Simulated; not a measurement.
This run works on a generated trial structure, not on a known crystal.

Input and command of a plane-wave DFT calculation:

```yaml
crystal:
  lattice:
    - [5.72981391, 0.0, 0.0]
    - [0.0, 5.72981391, 0.0]
    - [0.0, 0.0, 4.07468634]
  atoms:
    - { symbol: Rb, position: [0.0, 0.0, 0.75267934] }
    - { symbol: Tb, position: [0.5, 0.5, 0.12189298] }
    - { symbol: Se, position: [0.0, 0.5, 0.83039943] }
    - { symbol: Se, position: [0.5, 0.0, 0.83039943] }
basis:
  ecutwfc: 690
kpoints:
  mp_grid: { grid: [3, 3, 4] }
hamiltonian:
  xc: pbe
  pseudopotentials:
    kind: paw
    paw: { Tb: "pseudopotentials/pbe/nc/lanthanide_3plus/Tb.nc.paw" }
scf:
  occupations: { method: gaussian, width: 0.15 }
  lower_state_search: "off"
output:
  forces: true
  stress: true
  eigenvalues: true
relax:
  adjacent_minimum: "off"
  f_tol: 0.08
  max_steps: 16
  cell: { stress_tol: 0.8 }
```

```bash
dft run input.yaml --threads 1 --pin off --max-ram 2816MiB --backend cpu --events-out ev --progress --plain --runs-dir out
```

Processor: Arm Neoverse V1, 1 thread, on a host shared with other jobs.

Problem. Estimate time, memory and problem size.

Solution. About 77 s, peak memory 0.42 GiB. It solves 32 bands at 9 k points (after reduction by symmetry) with about 5183 plane waves (on the last cell), in 57 SCF iterations over 8 ionic steps.

With its 4f electrons in the core of a norm-conserving potential, the lanthanide is trivalent by construction, without f bands, f moments or other valences.
